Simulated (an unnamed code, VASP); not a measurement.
## Two plane-wave programs on Ga2O

```
Ga O
1.0
     0.00000    2.50294    2.50294
     2.50294    0.00000    2.50294
     2.50294    2.50294    0.00000
Ga O
2 1
Direct
  0.25000 0.25000 0.25000
  0.75000 0.75000 0.75000
  0.00000 0.00000 0.00000
```

The cell comes from a database or a generator and needn't be the stable form of this composition.

Alike in both runs: task relaxation of cell and atoms; functional PBE; k mesh 8 × 8 × 8; occupations gaussian, width 0.1 eV; no spin polarisation.

```csv
,VASP,unnamed code
version,VASP 6.6.1,unnamed code
potentials or method,"VASP PAW PBE potentials, release 64 (Ga_d, O)","scalar-relativistic, plane waves, PAW"
plane-wave cutoff (eV),600,420
valence electrons in the cell,32,32
```

```tsv
	VASP	unnamed code	unnamed code less VASP
gap on the k mesh at the Fermi level, each at its own relaxed structure (eV)	none	none	-
relaxed volume (Å³/atom)	17.38	17.66	+0.274
relaxed cell length with the largest relative difference (Å)	4.194	4.216	+0.0219
energy change over the relaxation (meV/atom)	-1119	-1119	-0.1
```

A gap of «none» marks a metal or a gap that the smearing closes.

Caveats: the volume moved by over 15 %.

Cost of the runs:

- unnamed code: 8.2 s of wall time on 2 threads of an Arm Neoverse V1, started by `dft run input.yaml --threads 2 --pin off --max-ram 7168MiB --backend cpu --events-out ev --progress --plain --runs-dir out`.

Each run was timed once on a shared host, so it is rough. The unnamed code's time covers its whole relaxation, of 10 steps. The unnamed code was a development build.
